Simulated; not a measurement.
## Relaxing manganese (hcp)

Method: DFT, revPBE, plane waves (420 eV) with PAW, scalar-relativistic. The PAW files were generated under PBE, with cores re-solved for the functional.

k-point mesh 14×14×8, Fermi-Dirac smearing 0.05 eV, starting moments 3.00 ×2 μB. Cell and atoms relax.

Starting structure:

```yaml
crystal:
  lattice:
    - [2.5517868831, 0.0, 0.0]
    - [-1.2758934415, 2.2099122658, 0.0]
    - [0.0, 0.0, 4.1670679801]
  atoms:
    - { symbol: Mn, position: [0.3333333333, 0.6666666667, 0.25], spin: 3.0 }
    - { symbol: Mn, position: [0.6666666667, 0.3333333333, 0.75], spin: 3.0 }
hamiltonian:
  xc: revpbe
  pseudopotentials:
    kind: paw
    paw:
      Mn: "pseudopotentials/Mn.paw"
basis:
  ecutwfc: 420
  fft_grid_basis: typed
kpoints:
  mp_grid: { grid: [14, 14, 8], shift: [0, 0, 0] }
magnetization:
  spin_polarized: true
scf:
  occupations: { method: fermi_dirac, width: 0.05 }
relax:
  max_steps: 60
  f_tol: 0.01
  cell: {}
```

Question: The pressure at the start is -17.7 GPa. By how much does the volume change?

Answer: From 11.75 to 10.86 Å³ per atom, -7.6 %. The final cell has a = 2.493 Å, c = 4.037 Å (c/a = 1.619).

Question: How much energy does the relaxation gain?

Answer: 53.1 meV per atom.

Path of the relaxation (the plane waves are chosen anew near the end, which can shift the energy a little):

```
step  E − E(final) (meV/atom)  V (Å³/atom)  P (GPa)  max force (eV/Å)
   0                    53.15       11.750   -17.70             0.000
   1                     2.52       11.053    -4.51             0.000
   2                    -0.35       10.832     0.73             0.000
   3                    -0.40       10.862    -0.02             0.000
   4                     0.00       10.862     0.02             0.000
```

Question: Which magnetic state does it end in?

Answer: non-magnetic.

The revPBE relaxation behind this (2 atoms in its input) took 37 s on 2 threads of Intel Xeon Platinum 8259CL (Skylake/Cascade Lake). The command was `dft run input.yaml --threads 2 --pin off --max-ram 5120MiB --backend cpu --events-out ev --progress --plain --runs-dir out`. The host was shared, so the time is rough. The program was a development build.
